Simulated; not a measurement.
The numbers come from plane-wave PAW DFT: r2SCAN, no spin polarisation, 500 eV, 3×4×3 (shifted by 0.5, 0, 0 steps) k points, fermi-dirac occupations (width 0.1 eV). Nothing was relaxed.

Computed maps in the lattice plane spanned by b (left to right, 6.90 Å, 21 points from zero) and c (bottom to top, 7.21 Å, 22 points from zero), 107° apart, at height 0.776 along a. The fields are smooth PAW ones with compensation charges, not the true ones near nuclei.

Valence density. Digits on a logarithmic scale: 0 up to 0.03 e/Å³, each further digit a factor of 1.6, 9 from 1.3 e/Å³ up:
```
533468998642246895897
444567765421246899986
566665543200135788865
788875321000024566556
999985321000012344457
999975332100000122468
999975443210000123479
999866665420002344578
887667776420124666667
655678886421357888766
334678876422479999864
224577765323689489853
123466653114699599742
012344421014689997531
000122110113578875310
000000122223456653200
000001345543333332110
100024677764322223332
310146899875322345665
421358999975323568886
532469969975324689998
533479999864235897798
```

Q: The cell is PaCl$_{4}$. Which atoms lie within 0.2 Å of this plane, and where (fractions of b and c)?

A: Cl at (0.72, 0.44), Cl at (0.84, 0.98), Cl at (0.36, 0.07). The whole cell:
```yaml
crystal:
  lattice:
    - [-4.25301, 4.24874, 3.89582]
    - [4.07887, -4.20368, 3.65272]
    - [4.33658, 4.28725, -3.84585]
  atoms:
    - { symbol: Cl, position: [0.34639, 0.81472, 0.54384] }
    - { symbol: Cl, position: [0.77638, 0.72246, 0.43601] }
    - { symbol: Cl, position: [0.79076, 0.83559, 0.98181] }
    - { symbol: Cl, position: [0.80938, 0.35975, 0.06900] }
    - { symbol: Cl, position: [0.64139, 0.19959, 0.45666] }
    - { symbol: Cl, position: [0.19040, 0.67136, 0.95481] }
    - { symbol: Cl, position: [0.27478, 0.19977, 0.07772] }
    - { symbol: Cl, position: [0.21250, 0.26810, 0.58977] }
    - { symbol: Pa, position: [0.09663, 0.85096, 0.24585] }
    - { symbol: Pa, position: [0.85840, 0.10377, 0.74680] }
```

Origin: a known structure type with other elements, at an estimated volume, so it need not be a known compound. Caveats: many states at the Fermi level without spin polarisation, so a magnetic state may lie lower; the k mesh is coarse if the cell is a metal; atoms or cell far from equilibrium.

The run behind this (10 atoms in its input) took 3.5 min of wall time on one thread (processor not recorded). The program was a development build.
